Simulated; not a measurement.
GdCo2B: relaxation

Input:

```yaml
crystal:
  lattice:
    - [-0.009124, 3.633357, -0.020529]
    - [3.638588, -0.009124, 0.009619]
    - [1.802108, 1.83906, -4.73034]
  atoms:
    - { symbol: Gd, position: [0.992697, 0.980857, 0.003323], spin: 7.0 }
    - { symbol: Co, position: [0.741246, 0.236992, 0.525182], spin: 3.0 }
    - { symbol: Co, position: [0.267387, 0.741469, 0.497775], spin: 3.0 }
    - { symbol: B, position: [0.338587, 0.389336, 0.24307] }
kpoints:
  mp_grid: { grid: [5, 5, 4], shift: [0.0, 0.5, 0.5] }
magnetization:
  spin_polarized: true
scf:
  occupations: { method: fermi_dirac, width: 0.1316 }
  lower_state_search: "off"
hamiltonian:
  pseudopotentials: { kind: paw }
  xc: pbe
basis:
  ecutwfc: 420
  fft_grid_basis: typed
relax:
  max_steps: 80
  cell: { p_target: 20.0 }
  f_tol: 0.03
output:
  forces: true
  stress: true
  eigenvalues: true
  bader: true
  populations: true
  elf: true
  write_potential: true
  volumetric_format: npy
  dos:
    e_range: [-12, 8]
    de: 0.05
    projected: { site_lists: { B: [B], Co: [Co], Gd: [Gd] } }
checkpoint:
  read: saved_state
```

The command:

```bash
dft run input.yaml --threads 2 --pin off --max-ram 4096MiB --backend cpu --events-out ev --progress --plain --runs-dir out
```

Origin of the cell: a cell with a point defect, so it need not be a known compound.

The saved state is a converged single point of the same cell. Its moments changed on the way.

Steps («new basis» is an SCF on plane waves selected anew at the same cell):

| step | ΔH (meV/atom) | max force component (eV/Å) | P (GPa) | volume (Å³) | SCF iterations | step was |
| --- | --- | --- | --- | --- | --- | --- |
| 1 | 0.0 | 2.480 | -10.17 | 62.46 | 17 | accepted |
| 2 | -344.2 | 2.178 | 5.84 | 54.24 | 18 | accepted |
| 3 | -446.7 | 0.584 | 28.64 | 49.49 | 20 | accepted |
| 4 | -461.1 | 0.251 | 19.04 | 51.21 | 18 | accepted |
| 5 | -463.1 | 0.100 | 19.94 | 51.11 | 13 | accepted |
| 6 | -463.6 | 0.099 | 20.17 | 51.08 | 15 | accepted |
| 7 | -463.9 | 0.044 | 20.15 | 51.08 | 14 | accepted |
| 8 | -464.1 | 0.045 | 20.15 | 51.09 | 13 | accepted |
| 9 | -464.2 | 0.021 | 20.02 | 51.11 | 14 | accepted |
| 10 | -464.3 | 0.045 | 19.96 | 51.11 | 15 | accepted |
| 11 | -464.9 | 0.054 | 19.89 | 51.14 | 15 | accepted |
| 12 | -466.2 | 0.092 | 19.88 | 51.08 | 15 | accepted |
| 13 | -470.8 | 0.333 | 19.40 | 51.29 | 16 | accepted |
| 14 | -489.5 | 0.333 | 21.91 | 50.18 | 16 | accepted |
| 15 | -489.1 | 0.539 | 21.34 | 50.45 | 15 | rejected |
| 16 | -498.5 | 0.153 | 20.94 | 50.42 | 25 | accepted |
| 17 | -501.4 | 0.055 | 20.26 | 50.58 | 13 | accepted |
| 18 | -501.6 | 0.014 | 20.17 | 50.63 | 13 | accepted |
| 19 | -501.6 | 0.009 | 19.97 | 50.68 | 13 | accepted |
| 20 | -501.6 | 0.008 | 20.02 | 50.67 | 13 | accepted |
| 21 | -501.6 | 0.007 | 19.93 | 50.70 | 14 | accepted |
| 22 | -501.6 | 0.011 | 20.02 | 50.67 | 15 | accepted |
| 23 | -501.6 | 0.002 | 20.00 | 50.68 | 10 | accepted |
| 24 | -502.0 | 0.002 | 20.19 | 50.68 | 15 | new basis |
| 25 | -502.2 | 0.022 | 20.10 | 50.71 | 12 | accepted |
| 26 | -502.4 | 0.028 | 19.94 | 50.76 | 12 | accepted |
| 27 | -502.4 | 0.009 | 20.11 | 50.75 | 14 | accepted |
| 28 | -502.4 | 0.004 | 20.06 | 50.76 | 12 | accepted |
| 29 | -502.4 | 0.002 | 19.93 | 50.79 | 12 | accepted |
| 30 | -502.4 | 0.001 | 20.00 | 50.77 | 9 | accepted |
| 31 | -502.5 | 0.001 | 20.01 | 50.77 | 10 | new basis |

Step 1, with forces in eV/Å:

```xyz
4
Lattice="-0.009 3.633 -0.021 3.639 -0.009 0.010 1.802 1.839 -4.730" Properties=species:S:1:pos:R:3:forces:R:3 pbc="T T T" step=1
Gd    3.566    3.604   -0.027    0.271   -0.177   -0.324
Co    1.802    3.657   -2.497   -0.006   -0.140    1.665
Co    3.593    1.880   -2.353    0.099   -0.130    1.139
B     1.852    1.674   -1.153   -0.363    0.447   -2.480
```

Step 2, with forces in eV/Å:

```xyz
4
Lattice="-0.008 3.463 -0.011 3.466 -0.008 0.016 1.708 1.742 -4.518" Properties=species:S:1:pos:R:3:forces:R:3 pbc="T T T" step=2
Gd    3.426    3.420   -0.033    0.107   -0.095    0.330
Co    1.707    3.465   -2.336   -0.017   -0.252    1.132
Co    3.426    1.776   -2.236    0.211   -0.153    0.716
B     1.731    1.635   -1.118   -0.301    0.500   -2.178
```

Step 3, with forces in eV/Å:

```xyz
4
Lattice="-0.002 3.310 0.016 3.342 -0.002 0.012 1.654 1.632 -4.459" Properties=species:S:1:pos:R:3:forces:R:3 pbc="T T T" step=3
Gd    3.322    3.258    0.050   -0.060    0.077    0.453
Co    1.655    3.269   -2.208    0.096    0.451   -0.429
Co    3.330    1.668   -2.170   -0.314   -0.269   -0.584
B     1.637    1.618   -1.265    0.278   -0.259    0.561
```

Step 4, with forces in eV/Å:

```xyz
4
Lattice="-0.004 3.359 0.017 3.389 -0.003 0.015 1.674 1.655 -4.484" Properties=species:S:1:pos:R:3:forces:R:3 pbc="T T T" step=4
Gd    3.363    3.310    0.067   -0.006   -0.004    0.045
Co    1.674    3.330   -2.238   -0.004   -0.111    0.199
Co    3.362    1.693   -2.198    0.139   -0.107    0.007
B     1.676    1.619   -1.247   -0.129    0.222   -0.251
```

Step 5, with forces in eV/Å:

```xyz
4
Lattice="-0.002 3.352 0.027 3.388 -0.002 0.013 1.676 1.639 -4.480" Properties=species:S:1:pos:R:3:forces:R:3 pbc="T T T" step=5
Gd    3.363    3.304    0.082   -0.001   -0.016   -0.004
Co    1.678    3.314   -2.221    0.011    0.060    0.087
Co    3.367    1.680   -2.197    0.019   -0.100   -0.044
B     1.672    1.622   -1.258   -0.028    0.055   -0.039
```

Step 6, with forces in eV/Å:

```xyz
4
Lattice="-0.002 3.355 0.035 3.390 -0.001 0.013 1.678 1.631 -4.467" Properties=species:S:1:pos:R:3:forces:R:3 pbc="T T T" step=6
Gd    3.365    3.304    0.090   -0.002   -0.014   -0.008
Co    1.681    3.314   -2.202    0.016    0.099    0.040
Co    3.371    1.674   -2.193   -0.028   -0.068   -0.038
B     1.671    1.626   -1.255    0.014   -0.017    0.006
```

Step 7, with forces in eV/Å:

```xyz
4
Lattice="-0.001 3.365 0.044 3.390 -0.001 0.013 1.677 1.624 -4.450" Properties=species:S:1:pos:R:3:forces:R:3 pbc="T T T" step=7
Gd    3.365    3.309    0.100   -0.001   -0.008   -0.006
Co    1.683    3.323   -2.177    0.012    0.044    0.007
Co    3.371    1.671   -2.188   -0.029   -0.008   -0.016
B     1.670    1.630   -1.249    0.018   -0.027    0.015
```

Step 8, with forces in eV/Å:

```xyz
4
Lattice="-0.003 3.368 0.057 3.389 -0.003 0.020 1.667 1.608 -4.438" Properties=species:S:1:pos:R:3:forces:R:3 pbc="T T T" step=8
Gd    3.357    3.300    0.119   -0.004   -0.005   -0.009
Co    1.683    3.321   -2.157    0.009    0.045   -0.002
Co    3.366    1.675   -2.177   -0.022   -0.011   -0.009
B     1.664    1.622   -1.240    0.017   -0.029    0.020
```

Step 9, with forces in eV/Å:

```xyz
4
Lattice="-0.003 3.377 0.063 3.386 -0.003 0.023 1.662 1.605 -4.428" Properties=species:S:1:pos:R:3:forces:R:3 pbc="T T T" step=9
Gd    3.352    3.305    0.127   -0.007   -0.008    0.005
Co    1.681    3.329   -2.142    0.011   -0.008   -0.004
Co    3.362    1.676   -2.171   -0.010    0.021   -0.001
B     1.661    1.622   -1.233    0.006   -0.005    0.000
```

Step 10, with forces in eV/Å:

```xyz
4
Lattice="-0.007 3.385 0.079 3.384 -0.006 0.035 1.642 1.587 -4.408" Properties=species:S:1:pos:R:3:forces:R:3 pbc="T T T" step=10
Gd    3.335    3.296    0.154   -0.004    0.002   -0.005
Co    1.677    3.331   -2.114    0.024   -0.045    0.007
Co    3.353    1.679   -2.150   -0.006    0.043    0.009
B     1.651    1.615   -1.218   -0.014    0.000   -0.011
```

Step 11, with forces in eV/Å:

```xyz
4
Lattice="-0.014 3.389 0.102 3.382 -0.013 0.058 1.608 1.556 -4.387" Properties=species:S:1:pos:R:3:forces:R:3 pbc="T T T" step=11
Gd    3.311    3.280    0.196   -0.030   -0.036    0.024
Co    1.672    3.321   -2.076    0.050   -0.026   -0.019
Co    3.339    1.677   -2.116   -0.019    0.054   -0.011
B     1.631    1.597   -1.197   -0.001    0.008    0.006
```

Step 12, with forces in eV/Å:

```xyz
4
Lattice="-0.024 3.400 0.130 3.382 -0.024 0.087 1.565 1.519 -4.343" Properties=species:S:1:pos:R:3:forces:R:3 pbc="T T T" step=12
Gd    3.271    3.249    0.251   -0.015    0.008    0.002
Co    1.669    3.320   -2.022    0.076   -0.090    0.000
Co    3.324    1.678   -2.069   -0.021    0.092    0.010
B     1.609    1.581   -1.165   -0.040   -0.009   -0.012
```

Step 13, with forces in eV/Å:

```xyz
4
Lattice="-0.055 3.415 0.217 3.374 -0.053 0.171 1.437 1.399 -4.288" Properties=species:S:1:pos:R:3:forces:R:3 pbc="T T T" step=13
Gd    3.176    3.200    0.398   -0.188   -0.333    0.215
Co    1.646    3.279   -1.887    0.117    0.060   -0.165
Co    3.267    1.651   -1.950    0.077    0.168   -0.111
B     1.532    1.511   -1.096   -0.005    0.104    0.061
```

Step 14, with forces in eV/Å:

```xyz
4
Lattice="-0.100 3.425 0.309 3.350 -0.098 0.263 1.282 1.261 -4.156" Properties=species:S:1:pos:R:3:forces:R:3 pbc="T T T" step=14
Gd    3.006    3.040    0.595   -0.168   -0.145   -0.267
Co    1.619    3.253   -1.725    0.025    0.112    0.083
Co    3.192    1.646   -1.805    0.333    0.043    0.112
B     1.444    1.445   -0.999   -0.190   -0.010    0.072
```

Step 16, with forces in eV/Å:

```xyz
4
Lattice="-0.111 3.404 0.347 3.373 -0.109 0.319 1.215 1.196 -4.151" Properties=species:S:1:pos:R:3:forces:R:3 pbc="T T T" step=16
Gd    2.952    2.960    0.663   -0.065   -0.051   -0.153
Co    1.616    3.230   -1.681    0.060    0.021    0.047
Co    3.212    1.621   -1.723    0.117    0.073    0.071
B     1.424    1.417   -0.968   -0.113   -0.043    0.036
```

Step 17, with forces in eV/Å:

```xyz
4
Lattice="-0.108 3.399 0.391 3.382 -0.106 0.375 1.148 1.137 -4.139" Properties=species:S:1:pos:R:3:forces:R:3 pbc="T T T" step=17
Gd    2.914    2.918    0.738   -0.014   -0.026   -0.055
Co    1.614    3.221   -1.622   -0.032    0.030    0.019
Co    3.216    1.613   -1.642    0.052   -0.012    0.036
B     1.402    1.395   -0.934   -0.006    0.008    0.000
```

Step 18, with forces in eV/Å:

```xyz
4
Lattice="-0.103 3.388 0.389 3.381 -0.100 0.382 1.142 1.136 -4.156" Properties=species:S:1:pos:R:3:forces:R:3 pbc="T T T" step=18
Gd    2.911    2.909    0.735   -0.003   -0.005    0.010
Co    1.612    3.218   -1.632    0.011   -0.005   -0.005
Co    3.222    1.610   -1.639   -0.014    0.008    0.002
B     1.404    1.396   -0.932    0.006    0.001   -0.007
```

Step 24, with forces in eV/Å:

```xyz
4
Lattice="-0.104 3.380 0.377 3.397 -0.101 0.394 1.132 1.148 -4.150" Properties=species:S:1:pos:R:3:forces:R:3 pbc="T T T" step=24
Gd    2.917    2.907    0.737    0.002    0.000   -0.001
Co    1.616    3.214   -1.646    0.001    0.002    0.001
Co    3.232    1.611   -1.617   -0.002   -0.001    0.001
B     1.406    1.396   -0.934    0.000   -0.001    0.000
```

Step 25, with forces in eV/Å:

```xyz
4
Lattice="-0.104 3.378 0.388 3.394 -0.100 0.403 1.120 1.133 -4.155" Properties=species:S:1:pos:R:3:forces:R:3 pbc="T T T" step=25
Gd    2.910    2.899    0.752   -0.010   -0.001    0.004
Co    1.612    3.211   -1.635   -0.006    0.004    0.004
Co    3.228    1.607   -1.610   -0.006   -0.014   -0.003
B     1.400    1.391   -0.928    0.022    0.011   -0.006
```

Step 26, with forces in eV/Å:

```xyz
4
Lattice="-0.098 3.375 0.402 3.392 -0.095 0.418 1.102 1.116 -4.162" Properties=species:S:1:pos:R:3:forces:R:3 pbc="T T T" step=26
Gd    2.900    2.893    0.776    0.015   -0.012   -0.028
Co    1.610    3.209   -1.621   -0.024    0.001    0.014
Co    3.228    1.603   -1.595   -0.013   -0.008    0.024
B     1.398    1.387   -0.921    0.022    0.018   -0.009
```

Step 27, with forces in eV/Å:

```xyz
4
Lattice="-0.094 3.373 0.406 3.390 -0.091 0.424 1.096 1.111 -4.163" Properties=species:S:1:pos:R:3:forces:R:3 pbc="T T T" step=27
Gd    2.900    2.890    0.781   -0.002   -0.001    0.005
Co    1.606    3.210   -1.615    0.005   -0.008   -0.006
Co    3.228    1.601   -1.587   -0.006    0.009   -0.008
B     1.399    1.389   -0.918    0.002    0.000    0.009
```

Step 31, with forces in eV/Å:

```xyz
4
Lattice="-0.094 3.375 0.408 3.392 -0.091 0.425 1.095 1.110 -4.161" Properties=species:S:1:pos:R:3:forces:R:3 pbc="T T T" step=31
Gd    2.900    2.890    0.783    0.000    0.000    0.000
Co    1.607    3.210   -1.612   -0.001   -0.001   -0.001
Co    3.229    1.601   -1.585    0.000    0.001    0.001
B     1.399    1.389   -0.916    0.000    0.000    0.000
```

```
Enthalpy lowered by                                     : 502.5 meV/atom
Volume change                                           : -18.72 %
Final pressure                                          : 20.01 GPa
Relaxation steps listed                                 : 31
Gap on the mesh                                         : none (metal)
Site moments at the end (small spheres, which read low) : Gd1 +6.8 μB
Total moment                                            : 6.76 μB
```

Caveats: a starting moment was lost; f shells without a U or exact exchange are poorly placed; no spin-orbit coupling, though heavy elements are present; the k mesh is coarse if the cell is a metal; the magnetic state was chosen at the start cell and may not be the lowest after relaxing.

Time: 420 s of wall time on 2 CPU thread(s) of a shared host, from a saved density.
